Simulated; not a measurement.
AlB3P4, ordered on the zincblende lattice with 8 atoms a cell: a single-point calculation (r2SCAN). The cell was relaxed beforehand with r2SCAN.

```yaml
crystal:
  lattice:
    - [4.8030860836, 0.0, 0.0]
    - [0.0, 4.8030860836, 0.0]
    - [0.0, 0.0, 4.8030860836]
  atoms:
    - { symbol: B, position: [0.5, 0.0, 0.0] }
    - { symbol: P, position: [0.7678600624, 0.2321399376, 0.2321399376] }
    - { symbol: B, position: [0.0, 0.5, 0.0] }
    - { symbol: P, position: [0.2321399376, 0.7678600624, 0.2321399376] }
    - { symbol: B, position: [0.0, 0.0, 0.5] }
    - { symbol: P, position: [0.2321399376, 0.2321399376, 0.7678600624] }
    - { symbol: Al, position: [0.5, 0.5, 0.5] }
    - { symbol: P, position: [0.7678600624, 0.7678600624, 0.7678600624] }
kpoints:
  mp_grid: { grid: [6, 6, 6] }
  band_path:
    path:
      - [0.0, 0.0, 0.0]
      - [0.0, 0.5, 0.0]
      - [0.5, 0.5, 0.0]
      - [0.5, 0.5, 0.5]
      - [0.0, 0.0, 0.166667]
    npoints: 1
hamiltonian:
  xc: r2scan
scf:
  occupations: { method: fixed }
  n_extra_bands: 6
output:
  forces: true
  stress: true
  eigenvalues: true
  write_density: true
  write_potential: true
  elf: true
  volumetric_format: npy
```

The output follows, shortened, with numbered blanks.
```
scf.n_extra_bands = 6 over 16 filled bands (N_el = 32.0): the run solves 22 bands
Pseudopotential: B, paw, valence charge 3, recommended cutoff 500 eV (meta_gga)
Pseudopotential: P, paw, valence charge 5, recommended cutoff 500 eV (meta_gga)
Pseudopotential: Al, paw, valence charge 3, recommended cutoff 500 eV (meta_gga)
Functional definition: r2SCAN
Crystal: 8 atoms, lattice volume = 110.805 Å³
Basis set: ecut = 500 eV, 2801 PW (Γ)
[1]
Free energy (F): -4048.955470 eV
[2]
--- Stress (GPa, compression-positive) ---
[3]
--- Band table (eV; the first three rows and the last of 20) ---
[4]
```

The rows of the band table are 0: (0, 0, 0) = Γ, 1: (0, 0, 1/6), 2: (0, 0, 1/3), 19: (-1/2, -1/2, -1/2) = R.

Task: Fill in the blanks. They hold the Fermi energy and the band table, the stress, the symmetry found.

Result:
```
[1]
Symmetry: 24 space group operations
Space group: P-43m (ITA 215)
[2]
Fermi energy:    8.019994 eV
[3]
       -0.001435       0.000000       0.000000
        0.000000      -0.001435       0.000000
        0.000000       0.000000      -0.001435
  P = ⅓ Tr σ = -0.0014 GPa (-0.014 kbar)
[4]
  k-point 0: bands = […, 4.0276, 4.0276, 4.0276, 8.0200, 8.0200, 8.0200, 9.2404, 9.3923, 9.3923, 9.3923, …]
  k-point 1: bands = […, 3.6031, 4.1624, 4.1624, 7.3996, 7.5198, 7.5198, 9.2070, 9.7130, 10.1180, 10.1180, …]
  k-point 2: bands = […, 2.9805, 4.4858, 4.4858, 5.9932, 6.6652, 6.6652, 9.3700, 10.2762, 10.9647, 11.8175, …]
  k-point 19: bands = […, 5.9798, 5.9798, 5.9798, 7.0473, 7.0473, 7.0473, 10.5632, 10.5632, 10.5632, 12.3009, …]
```
The trailing digits, and the zero of the energies, depend on the potentials and thresholds.

The r2SCAN gap is indirect, 1.19 eV (Γ to Γ–X (0.33 of the way from Γ)), below the direct gap of 1.22 eV at Γ. The gap is the least over the mesh and the extra points. The mean stress is close to zero (0.00 GPa).

Command: `dft run input.yaml --threads 4 --pin off --max-ram 6451MiB --backend cpu --events-out ev --progress --plain --runs-dir out`. Wall time 4.6 s on 4 threads of Arm Neoverse V1, on a shared host, load about 0.3 per core; peak host memory 0.52 GiB.

(Calculated; spin-unpolarised; the phase may be known or hypothetical.)
